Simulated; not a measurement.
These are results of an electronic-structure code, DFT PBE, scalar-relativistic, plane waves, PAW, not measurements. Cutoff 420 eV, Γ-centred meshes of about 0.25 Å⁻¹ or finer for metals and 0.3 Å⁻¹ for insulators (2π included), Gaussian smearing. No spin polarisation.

This relaxed BiN cell comes from a structure search over trial cells.

```
CELL_PARAMETERS angstrom
5.62467 0.00000 0.00000
0.00000 5.62467 0.00000
0.00000 0.00000 10.71902
ATOMIC_POSITIONS crystal
Bi 0.50000 0.00000 0.11568
Bi 0.00000 0.50000 0.11568
Bi 0.50000 0.50000 0.96916
Bi 0.50000 0.50000 0.26219
N 0.59799 0.00000 0.61568
N 0.40201 0.00000 0.61568
N 0.00000 0.59799 0.61568
N 0.00000 0.40201 0.61568
```

Wave vectors count in units of this cell's reciprocal vectors.

Problem. Is this structure dynamically stable?

Solution. No. The phonons at Γ go imaginary, to 105i cm⁻¹ at q = (0.00, 0.00, 0.00). (Phonon run: 6×6×4 k mesh, Gaussian smearing of 0.10 eV.) A kick in a repeat of the cell lowered it by 118 meV/atom on a coarse mesh, into P1, which no converged run confirmed. Bi on a site of symmetry mmm is surrounded by 4 Bi at 3.22 Å and 4 Bi at 3.98 Å; around Bi on a site of symmetry 4mm lie 5 Bi at 3.14–3.22 Å; N is surrounded by 1 N at 1.10 Å.

No dispersion correction is applied, so the spacing and binding between layers, chains or molecules are poorly described. These runs have no spin–orbit coupling, which can matter for Bi. Phonons of metals hang on the k mesh and the smearing.

Wall-clock times, where recorded: PBE cell relaxation (8 atoms), 62 s on one thread; PBE phonon run, 7.7 min on 3 threads. They ran on Arm Neoverse V1. Launch command of the longer: `dft run input.yaml --threads 3 --pin off --max-ram 7680MiB --backend cpu --events-out ev --progress --plain --runs-dir out`. Each time covers all that its run computed. The hosts were shared with other jobs. The program was a development build.
